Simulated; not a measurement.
Level of theory: DFT PBE, scalar-relativistic, plane waves, PAW. All cells share a 420 eV cutoff and Γ-centred k meshes spaced at most about 0.3 Å⁻¹ (about 0.25 or finer for metals, 2π included). No spin polarisation.

Temperature and zero-point effects are left out.

Two forms of Na₂Te₂H were relaxed alike.

1.

Space group C2/m (No. 12). a = 6.446 Å, b = 11.301 Å, c = 9.915 Å, α = 90.00°, β = 104.21°, γ = 90.00°
```tsv
atom	site	symmetry	x	y	z
Na	8j	1	0.3990	0.3056	0.7334
Te	4e	-1	0.7500	0.2500	0.0000
Te	4h	2	0.5000	0.1239	0.5000
H	4h	2	0.0000	0.0334	0.5000
```

2.

Space group I4mm (No. 107). a = 5.590 Å, b = 5.590 Å, c = 8.049 Å, α = 90.00°, β = 90.00°, γ = 90.00°
```
atom  site  symmetry       x       y       z
  Na    4b      2mm.  0.5000  0.0000  0.2804
  Te    2a       4mm  0.5000  0.5000  0.0457
  Te    2a       4mm  0.5000  0.5000  0.4960
   H    2a       4mm  0.0000  0.0000  0.2124
```

Question: Which is lower in energy, and by how much?

Answer: Cell 1 is lower, by 27 meV/atom. Cell 1 has space group C2/m (No. 12), 35.0 Å³/atom and no gap on its mesh; cell 2 has space group I4mm (No. 107), 25.2 Å³/atom and no gap. Counting Na or Te atoms around H (for each partner element, those within 1.25 times its shortest distance or 1.15 times the sum of covalent radii, where it is the nearest in units of that sum or under 1.3; a plus sign parts groups by distance over the sum of covalent radii; the shortest distance is added where it exceeds 1.18 times the sum of covalent radii), cell 1 has H 2+2 from 3.1 Å and cell 2 has H 1. Cell 1 holds Te–Te pairs (shortest 2.80 Å) and H–H pairs as short as in free H₂ molecules (shortest 0.76 Å); in cell 2 the shortest Te–Te distance is 3.62 Å and the shortest H–H distance is 5.59 Å. The lower one is the more open, so pressure narrows the difference. Both come from invented guesses. The lowest form computed isn't among them: it has space group P-1 (No. 2), 27.1 Å³/atom and lies 84 meV/atom below the best shown.

The k mesh leaves some 4 meV/atom of noise in the energy of each metallic cell. Spin–orbit coupling, which can matter for Te, is left out. In I4mm an odd number of electrons in the primitive cell allows no gap without spin; a larger cell or a magnetic state could open one. With hydrogen, zero-point motion can shift such differences by 10 meV/atom or more. Cells relaxed within their symmetry can be saddle points. Some candidate types were left out of the draw beforehand, so a known form may be missing.
